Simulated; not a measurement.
Structure relaxation of BaRh2

Computed with DFT PBE, scalar-relativistic, plane waves, PAW. Cutoff 420 eV, Γ-centred k mesh, Gaussian smearing, no spin polarisation in the final step.

BaRh2 was placed on the fluorite structure type (Fm-3m, No. 225), with Ba in place of Ca, Rh in place of F, at a guessed volume.

```yaml
crystal:
  lattice:
    - [0.00000, 3.13092, 3.13092]
    - [3.13092, 0.00000, 3.13092]
    - [3.13092, 3.13092, 0.00000]
  atoms:
    - { symbol: Ba, position: [0.00000, 0.00000, 0.00000] }
    - { symbol: Rh, position: [0.25000, 0.25000, 0.25000] }
    - { symbol: Rh, position: [0.75000, 0.75000, 0.75000] }
```

Cell and atoms relax at zero pressure; the relaxation can't lower the symmetry of the start. After a coarse first stage the cell is made exact in the group found at 0.06 Å.

Energies over the elements count from the elements' standard structures at the same level, with no empirical corrections.

Which crystal results?

It keeps Fm-3m (No. 225). The result has the fluorite structure. Conventional cell: a = 6.560 Å. Ba is coordinated by 8 Rh at 2.84 Å; around Rh lie 4 Ba at 2.84 Å and 6 Rh at 3.28 Å.

```
Ba Rh
1.0
     0.00000    3.27987    3.27987
     3.27987    0.00000    3.27987
     3.27987    3.27987    0.00000
Ba Rh
1 2
Direct
  0.00000 0.00000 0.00000
  0.25000 0.25000 0.25000
  0.75000 0.75000 0.75000
```

What are its volume, energy, density and gap?

The volume per atom is 23.52 Å³ and the density is 8.07 g/cm³. The energy over the elements is 0.92 eV/atom and the gap on the 12×12×12 mesh is 0 eV (a metal).

The final run used a 12×12×12 mesh on its 3-atom cell and 0.10 eV smearing. For metals, differences of a few meV/atom aren't resolved. A structure relaxed within its symmetry needn't be a true minimum. The steps took roughly 50 core-seconds in all.

Cost: 3 runs of about 0.79 core-minutes in all, on Arm Neoverse V1 (shared hosts).